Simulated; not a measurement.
Set up this calculation, as the native input.

```
Task                : single point
Functional          : PBE
Potentials or basis : built-in PAW
Cutoff              : 420 eV (not typed: the program's choice for these potentials)
k mesh              : 9 × 9 × 9
Occupations         : fermi-dirac, width 0.05 eV
Spin                : no spin polarisation
```

TiO:

```
Ti O
1.0
     0.00000    2.46929    2.46929
     2.46929    0.00000    2.46929
     2.46929    2.46929    0.00000
Ti O
1 1
Direct
  0.00301 0.99962 0.00178
  0.24107 0.24027 0.26952
```

The cell comes from a database or a generator and needn't be the stable form of this composition.

The cell isn't the ideal one: atoms moved at random, drawn with an rms of 0.05 Å.

One way to write it, as run:

input.yaml

```yaml
crystal:
  lattice:
    - [0.0, 2.46929163, 2.46929163]
    - [2.46929163, 0.0, 2.46929163]
    - [2.46929163, 2.46929163, 0.0]
  atoms:
    - { symbol: Ti, position: [0.003011, -0.000382, 0.001783] }
    - { symbol: O, position: [0.241067, 0.240271, 0.26952] }
hamiltonian:
  xc: pbe
  pseudopotentials: { kind: paw }
kpoints:
  mp_grid: { grid: [9, 9, 9] }
scf:
  occupations: { method: fermi_dirac, width: 0.05 }
output:
  forces: true
  stress: true
  eigenvalues: true
```

Potentials or basis: built-in PAW.

Command:

```sh
$ dft run input.yaml --threads 2 --pin off --max-ram 5632MiB --backend cpu --events-out ev --progress --plain --runs-dir out
```

It gave:

The pressure is -21.4 GPa. The largest force is 0.116 eV/Å and the band gap on the k mesh is none (metal or under the smearing width).

Caveat: the pressure holds a Pulay correction of +0.4 GPa for the finite cutoff; semilocal functionals often make such compounds metallic where correlation or magnetic order opens a gap, which also shifts bond lengths.

Wall time 5.6 s on 2 threads of Arm Neoverse V1, on a shared host, peak memory 0.48 GiB.
